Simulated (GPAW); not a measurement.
# HfGe (Pm-3m) in GPAW: single point with PBE

Aim: the single point of HfGe with PBE.

Program: GPAW 26.7.0. These are calculated values, not measurements. Logs are shortened: lines on timing, memory, paths and dates and some standing lists are left out, and cuts for length are marked. The log counts tension as positive stress, the text compression.

## (1) The crystal as given

Symmetry: Pm-3m, No. 221, cubic system. Conventional cell: a = 3.596 Å, b = 3.596 Å, c = 3.596 Å, α = 90.00°, β = 90.00°, γ = 90.00°. Around Hf (site symmetry m-3m) lie 8 Ge at 3.11 Å. Ge (site symmetry m-3m) has 8 Hf at 3.11 Å as nearest neighbours.

The cell was built by a generator and needn't be a form met in nature.

## (2) Single point, PBE

run.py reads:

```python
from ase import Atoms
from ase.dft.bandgap import bandgap
from ase.io import write
from ase.units import GPa
from gpaw import GPAW, PW

atoms = Atoms(['Hf', 'Ge'],
              cell=[[3.59576931, 0.0, 0.0],
                    [0.0, 3.59576931, 0.0],
                    [0.0, 0.0, 3.59576931]],
              scaled_positions=[[0.0, 0.0, 0.0],
                                [0.5, 0.5, 0.5]],
              pbc=True)

calc = GPAW(mode=PW(400),
            xc='PBE',
            kpts={'size': (6, 6, 6), 'gamma': True},
            occupations={'name': 'fermi-dirac', 'width': 0.05},
            nbands=18,
            maxiter=120,
            txt='gpaw.txt')
atoms.calc = calc
energy = atoms.get_potential_energy()
forces = atoms.get_forces()
stress = atoms.get_stress()
calc.write('gs.gpw')
write('result.traj', atoms)
print(f'Energy: {energy:.6f} eV')
print('Forces (eV/A):')
print(forces.round(4))
print('Stress (GPa):', (stress / GPa).round(3))
print('Fermi level:', round(calc.get_fermi_level(), 4), 'eV')
print(f'Gap: {bandgap(calc)[0]:.4f} eV, direct: {bandgap(calc, direct=True)[0]:.4f} eV')
```

Potentials or basis: GPAW PAW data sets (gpaw-data 1.2.1), pw.

Run with:

```sh
OMP_NUM_THREADS=1 python run.py
```

gpaw.txt:

```text
__  _  _
 | _ |_)|_||  |
 |__||  | ||/\| - 26.7.0

Input parameters:
  mode=PW(ecut=400.0),
  kpts=MonkhorstPack(size=(6, 6, 6), gamma=True),
  maxiter=120,
  nbands=18,
  occupations=Occupations(name='fermi-dirac', width=0.05),
  xc=XC(name='PBE')

Diagonalizing LCAO Hamiltonian
Converting LCAO to pw mode
   .--------.
  /|        |
 * |        |
 | |   Ge   |
 | .--------.
 |/        /
 Hf-------*

Atoms  # Å, Bohr magnetons
|   | symbol |        x |        y |        z |    initial magnetic moments |
|---|--------|----------|----------|----------|-----------------------------|
| 0 |     Hf | 0.000000 | 0.000000 | 0.000000 | ( 0.0000,  0.0000,  0.0000) |
| 1 |     Ge | 1.797885 | 1.797885 | 1.797885 | ( 0.0000,  0.0000,  0.0000) |

Unit cell  # Å
| periodic |        x |        y |        z |  lengths |    angles |
|----------|----------|----------|----------|----------|-----------|
|      yes | 3.595769 | 0.000000 | 0.000000 | 3.595769 | 90.000000 |
|      yes | 0.000000 | 3.595769 | 0.000000 | 3.595769 | 90.000000 |
|      yes | 0.000000 | 0.000000 | 3.595769 | 3.595769 | 90.000000 |

Number of symmetries: 48
Symmetry operations  # r_c * U_cc + t_c -> r_c
|    | kind |            matrix            |
|----|------|------------------------------|
|  0 |  E   |  1, 0, 0,  0, 1, 0,  0, 0, 1 |
|  1 |  σ   |  1, 0, 0,  0, 1, 0,  0, 0,-1 |
|  2 |  σ   |  1, 0, 0,  0, 0, 1,  0, 1, 0 |
|  3 |  C4  |  1, 0, 0,  0, 0, 1,  0,-1, 0 |
|  4 |  C4  |  1, 0, 0,  0, 0,-1,  0, 1, 0 |
|  5 |  σ   |  1, 0, 0,  0, 0,-1,  0,-1, 0 |
|  6 |  σ   |  1, 0, 0,  0,-1, 0,  0, 0, 1 |
|  7 |  C2  |  1, 0, 0,  0,-1, 0,  0, 0,-1 |
|  8 |  σ   |  0, 1, 0,  1, 0, 0,  0, 0, 1 |
|  9 |  C2  |  0, 1, 0,  1, 0, 0,  0, 0,-1 |
| 10 |  C3  |  0, 1, 0,  0, 0, 1,  1, 0, 0 |
| 11 |  S6  |  0, 1, 0,  0, 0, 1, -1, 0, 0 |
| 12 |  S6  |  0, 1, 0,  0, 0,-1,  1, 0, 0 |
| 13 |  C3  |  0, 1, 0,  0, 0,-1, -1, 0, 0 |
| 14 |  C4  |  0, 1, 0, -1, 0, 0,  0, 0, 1 |
| 15 |  S4  |  0, 1, 0, -1, 0, 0,  0, 0,-1 |
| 16 |  C3  |  0, 0, 1,  1, 0, 0,  0, 1, 0 |
| 17 |  S6  |  0, 0, 1,  1, 0, 0,  0,-1, 0 |
| 18 |  σ   |  0, 0, 1,  0, 1, 0,  1, 0, 0 |
| 19 |  C4  |  0, 0, 1,  0, 1, 0, -1, 0, 0 |
| 20 |  C2  |  0, 0, 1,  0,-1, 0,  1, 0, 0 |
| 21 |  S4  |  0, 0, 1,  0,-1, 0, -1, 0, 0 |
| 22 |  S6  |  0, 0, 1, -1, 0, 0,  0, 1, 0 |
| 23 |  C3  |  0, 0, 1, -1, 0, 0,  0,-1, 0 |
| 24 |  S6  |  0, 0,-1,  1, 0, 0,  0, 1, 0 |
| 25 |  C3  |  0, 0,-1,  1, 0, 0,  0,-1, 0 |
| 26 |  C4  |  0, 0,-1,  0, 1, 0,  1, 0, 0 |
| 27 |  σ   |  0, 0,-1,  0, 1, 0, -1, 0, 0 |
| 28 |  S4  |  0, 0,-1,  0,-1, 0,  1, 0, 0 |
| 29 |  C2  |  0, 0,-1,  0,-1, 0, -1, 0, 0 |
| 30 |  C3  |  0, 0,-1, -1, 0, 0,  0, 1, 0 |
| 31 |  S6  |  0, 0,-1, -1, 0, 0,  0,-1, 0 |
| 32 |  C4  |  0,-1, 0,  1, 0, 0,  0, 0, 1 |
| 33 |  S4  |  0,-1, 0,  1, 0, 0,  0, 0,-1 |
| 34 |  S6  |  0,-1, 0,  0, 0, 1,  1, 0, 0 |
| 35 |  C3  |  0,-1, 0,  0, 0, 1, -1, 0, 0 |
| 36 |  C3  |  0,-1, 0,  0, 0,-1,  1, 0, 0 |
| 37 |  S6  |  0,-1, 0,  0, 0,-1, -1, 0, 0 |
| 38 |  σ   |  0,-1, 0, -1, 0, 0,  0, 0, 1 |
| 39 |  C2  |  0,-1, 0, -1, 0, 0,  0, 0,-1 |
| 40 |  σ   | -1, 0, 0,  0, 1, 0,  0, 0, 1 |
| 41 |  C2  | -1, 0, 0,  0, 1, 0,  0, 0,-1 |
| 42 |  C2  | -1, 0, 0,  0, 0, 1,  0, 1, 0 |
| 43 |  S4  | -1, 0, 0,  0, 0, 1,  0,-1, 0 |
| 44 |  S4  | -1, 0, 0,  0, 0,-1,  0, 1, 0 |
| 45 |  C2  | -1, 0, 0,  0, 0,-1,  0,-1, 0 |
| 46 |  C2  | -1, 0, 0,  0,-1, 0,  0, 0, 1 |
| 47 |  i   | -1, 0, 0,  0,-1, 0,  0, 0,-1 |

BZ-sampling:
  Number of BZ points: 216
  Number of IBZ points: 20

  Monkhorst-Pack size: [6, 6, 6]
  Monkhorst-Pack shift: [0.08333333333333333, 0.08333333333333333, 0.08333333333333333]

K-points  # in reciprocal-cell coordinates
|     |                                coordinates |     weight |
|-----|--------------------------------------------|------------|
|   0 | (  0.00000000,   0.00000000,   0.00000000) | 0.00462963 |
|   1 | (  0.16666667,   0.00000000,   0.00000000) | 0.02777778 |
|   2 | (  0.16666667,   0.16666667,   0.00000000) | 0.05555556 |
|   3 | (  0.16666667,   0.16666667,   0.16666667) | 0.03703704 |
|   4 | (  0.33333333,   0.00000000,   0.00000000) | 0.02777778 |
|   5 | (  0.33333333,   0.16666667,   0.00000000) | 0.11111111 |
|   6 | (  0.33333333,   0.16666667,   0.16666667) | 0.11111111 |
|   7 | (  0.33333333,   0.33333333,   0.00000000) | 0.05555556 |
|   8 | (  0.33333333,   0.33333333,   0.16666667) | 0.11111111 |
|   9 | (  0.33333333,   0.33333333,   0.33333333) | 0.03703704 |
| ... |                                            |            |
|  19 | (  0.50000000,   0.50000000,   0.50000000) | 0.00462963 |

Plane wave coefficients: 868
Cutoff: 400.0 eV

Spin-components: 1 (collinear spins)
Bands:           18
Projectors:      11
Spin-degeneracy: 2
Datatype:        complex128

Parallelization:
  kpt:    1
  domain: 1
  band:   1

Density:
  Valence electrons: 16.0
  Components: 1
  Grid points: [18 18 18]
  Charge: 0.0  # |e|

Potential:
  Grid points: [18 18 18]

species:
  Hf:
    name:    Hafnium
    Z:       72.0
    valence: 12
    core:    60
    charge:  0.0  # [|e|]
    compensation charges:
      type: gauss
      rc: 0.41  # [Å]
      lmax: 2
    cutoffs:
      filter: 2.36  # [Å]
      core: 4.02  # [Å]
    projectors
    | kind |    occ | energy [eV] | rcut [Å] |
    |------|--------|-------------|----------|
    |   5s |  2.000 |     -66.831 |    1.397 |
    |   6s |  2.000 |      -5.097 |    1.397 |
    |   5p |  6.000 |     -35.599 |    1.307 |
    |   6p |  0.000 |      -1.401 |    1.307 |
    |   5d |  2.000 |      -2.699 |    1.334 |
    |    d |        |      24.513 |    1.334 |

    Using partial waves for Hf as LCAO basis

  Ge:
    name:    Germanium
    Z:       32.0
    valence: 4
    core:    28
    charge:  0.0  # [|e|]
    compensation charges:
      type: gauss
      rc: 0.32  # [Å]
      lmax: 2
    cutoffs:
      filter: 1.77  # [Å]
      core: 3.42  # [Å]
    projectors
    | kind |    occ | energy [eV] | rcut [Å] |
    |------|--------|-------------|----------|
    |   4s |  2.000 |     -11.726 |    1.005 |
    |   4p |  2.000 |      -3.896 |    1.005 |
    |    s |        |      15.485 |    1.005 |
    |    p |        |      23.315 |    1.005 |
    |    d |        |       0.000 |    1.005 |

    Using partial waves for Ge as LCAO basis

Reference energy: -466983.753128  # eV

eigensolver:
  PPCG
  Converge bands: occupied
  niter=2

density mixing:
  MSR1-Mixer
  Pratt-step length: 0.05
  Maximum mixing coefficient: 0.75
  Old densities: 10
  SVD Regularization: 0.005
  Good broyden scale: 1.0
  Trust region scale: 1.0
  Backstep threshold: 4.0
  History deletion threshold: 6.0
  Fourier metric: weight=20.0, sigma=0.015

occupation numbers:
  Fermi-Dirac:
    width: 0.0500  # eV

poisson solver:
  ecut: 3200.0  # eV

xc functional:
  name: PBE with 2 nearest neighbor stencil

convergence criteria:
- Maximum [total energy] change in last 3 cyles: 0.0005 eV / valence electron
- Maximum integral of absolute [dens]ity change: 0.0001 electrons / valence electron
- Maximum integral of absolute [eigenst]ate change: 4e-08 eV^2 / valence electron
maximum number of iterations: 120

SCF iterations
|iter     | |      energy | eigst |  dens |
|---------|-|-------------|-------|-------|
|iter:   1| |  -12.330066 | -0.55 |       |
|iter:   2| |  -12.238703 | -2.80 | -1.10 |
|iter:   3| |  -12.032381 | -1.86 | -1.15 |
|iter:   4| |  -12.031192 | -3.02 | -1.63 |
|iter:   5| |  -12.032929c| -3.27 | -1.95 |
|iter:   6| |  -12.033076c| -4.51 | -2.67 |
|iter:   7| |  -12.033051c| -6.38 | -3.41 |
|iter:   8| |  -12.033048c| -7.30 | -4.05c|
|iter:   9| |  -12.033049c| -8.54c| -5.07c|

Converged in 9 steps
Energy contributions relative to reference atoms: (reference = -466983.753128)

Energy contributions:
  Kinetic:          -9.276802
  Coulomb:           6.880555
  Zero:             -0.486442
  External:          0.000000
  Xc:               -9.135342
  Entropy:          -0.030036
  Spinorbit:         0.000000
  ----------------------------
  Free energy:     -12.048067
  Extrapolated:    -12.033049

dipole moment: (-13.066930, -13.066930, -13.066930)  # |e|*Ang

Fermi level: 7.750
Eigenvalues  # (at kpt = [0.000, 0.000, 0.000])
| band index |      eig [eV] | occ [0-2] |
|------------|---------------|-----------|
|          0 |       -54.971 |     2.000 |
|          1 |       -23.667 |     2.000 |
|          2 |       -23.667 |     2.000 |
|          3 |       -23.667 |     2.000 |
|          4 |        -2.587 |     2.000 |
|          5 |         6.686 |     2.000 |
|          6 |         6.686 |     2.000 |
|          7 |         9.146 |     0.000 |
|          8 |         9.146 |     0.000 |
|          9 |         9.146 |     0.000 |
|         10 |        10.507 |     0.000 |
|         11 |        10.507 |     0.000 |
|         12 |        10.507 |     0.000 |
|         13 |        10.518 |     0.000 |
|         14 |        17.682 |     0.000 |
|        ... |               |           |
|         17 |        23.067 |     0.000 |

No gap
No difference between direct/indirect transitions

Forces  # eV/Ang
|        x |        y |        z |
|----------|----------|----------|
|  0.00000 |  0.00000 |  0.00000 |  # Hf   0
| -0.00000 | -0.00000 | -0.00000 |  # Ge   1

Stress tensor  # eV/Ang^3
|        x |        y |        z |
|----------|----------|----------|
| 0.100161 | 0.000000 | 0.000000 |
| 0.000000 | 0.100161 | 0.000000 |
| 0.000000 | 0.000000 | 0.100161 |

# Writing to gs.gpw (mode='')
```

Wall time 8.2 s (1 thread of Arm Neoverse V1, shared host); peak memory 0.13 GiB.

These settings aren't checked as converged: the numbers below hold their error.

What came out:

- Free energy: -12.0481 eV
- Pressure: -16.0 GPa
- Band gap on the k mesh: none (metal or under the smearing width)

Caveat: the cutoff is short for stress and forces, so pressures can be off by a GPa or more.
